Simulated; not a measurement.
Level of theory: DFT PBE, scalar-relativistic, plane waves, PAW. All cells share a 420 eV cutoff and Γ-centred k meshes spaced at most about 0.3 Å⁻¹ (about 0.25 or finer for metals, 2π included). No spin polarisation.

Temperature and zero-point effects are left out.

Task: Order these relaxed structures of In₂GaN₃ by energy, lowest first, with the energy over the lowest of them.
A.

```cif
data_structure
_symmetry_space_group_name_H-M 'I-4m2'
_symmetry_Int_Tables_number 119
_cell_length_a 3.4389
_cell_length_b 3.4389
_cell_length_c 14.7486
_cell_angle_alpha 90.000
_cell_angle_beta 90.000
_cell_angle_gamma 90.000
_cell_volume 174.42
loop_
_atom_site_label
_atom_site_type_symbol
_atom_site_symmetry_multiplicity
_atom_site_Wyckoff_symbol
_atom_site_fract_x
_atom_site_fract_y
_atom_site_fract_z
_atom_site_occupancy
In1 In 4 e 0.50000 0.50000 0.16068 1
Ga1 Ga 2 a 0.00000 0.00000 0.00000 1
N1 N 2 c 0.00000 0.50000 0.25000 1
N2 N 4 f 0.50000 0.00000 0.42924 1
```

B.

```cif
data_structure
_symmetry_space_group_name_H-M 'I4/mmm'
_symmetry_Int_Tables_number 139
_cell_length_a 3.2540
_cell_length_b 3.2540
_cell_length_c 13.6887
_cell_angle_alpha 90.000
_cell_angle_beta 90.000
_cell_angle_gamma 90.000
_cell_volume 144.94
loop_
_atom_site_label
_atom_site_type_symbol
_atom_site_symmetry_multiplicity
_atom_site_Wyckoff_symbol
_atom_site_fract_x
_atom_site_fract_y
_atom_site_fract_z
_atom_site_occupancy
In1 In 4 e 0.50000 0.50000 0.33782 1
Ga1 Ga 2 b 0.50000 0.50000 0.00000 1
N1 N 2 a 0.00000 0.00000 0.00000 1
N2 N 4 e 0.00000 0.00000 0.34182 1
```

C.

```cif
data_structure
_symmetry_space_group_name_H-M 'P-3m1'
_symmetry_Int_Tables_number 164
_cell_length_a 3.2276
_cell_length_b 3.2276
_cell_length_c 7.9323
_cell_angle_alpha 90.000
_cell_angle_beta 90.000
_cell_angle_gamma 120.000
_cell_volume 71.56
loop_
_atom_site_label
_atom_site_type_symbol
_atom_site_symmetry_multiplicity
_atom_site_Wyckoff_symbol
_atom_site_fract_x
_atom_site_fract_y
_atom_site_fract_z
_atom_site_occupancy
In1 In 2 d 0.33333 0.66667 0.17406 1
Ga1 Ga 1 b 0.00000 0.00000 0.50000 1
N1 N 2 d 0.33333 0.66667 0.64815 1
N2 N 1 a 0.00000 0.00000 0.00000 1
```

D.

```cif
data_structure
_symmetry_space_group_name_H-M 'P6_3mc'
_symmetry_Int_Tables_number 186
_cell_length_a 3.4592
_cell_length_b 3.4592
_cell_length_c 16.9336
_cell_angle_alpha 90.000
_cell_angle_beta 90.000
_cell_angle_gamma 120.000
_cell_volume 175.48
loop_
_atom_site_label
_atom_site_type_symbol
_atom_site_symmetry_multiplicity
_atom_site_Wyckoff_symbol
_atom_site_fract_x
_atom_site_fract_y
_atom_site_fract_z
_atom_site_occupancy
In1 In 2 b 0.66667 0.33333 0.50481 1
In2 In 2 b 0.66667 0.33333 0.82963 1
Ga1 Ga 2 b 0.66667 0.33333 0.16876 1
N1 N 2 b 0.66667 0.33333 0.28393 1
N2 N 2 b 0.66667 0.33333 0.63479 1
N3 N 2 b 0.66667 0.33333 0.95808 1
```

Result: A (0 meV/atom), D (15 meV/atom), C (305 meV/atom), B (323 meV/atom). Forms: A I-4m2; D P6_3mc; C P-3m1; B I4/mmm. Counting N atoms around Ga and In (those within 1.25 times the shortest such distance or 1.15 times the sum of covalent radii): A has In 4, Ga 4; D has In 4, Ga 4; C has In 6, Ga 6; B has In 6, Ga 6. All come from invented guesses.

For metals, differences of a few meV/atom aren't resolved. Cells relaxed within their symmetry can be saddle points. Some structure types and database cells were kept out of the candidates from the start, so a known form may be missing.
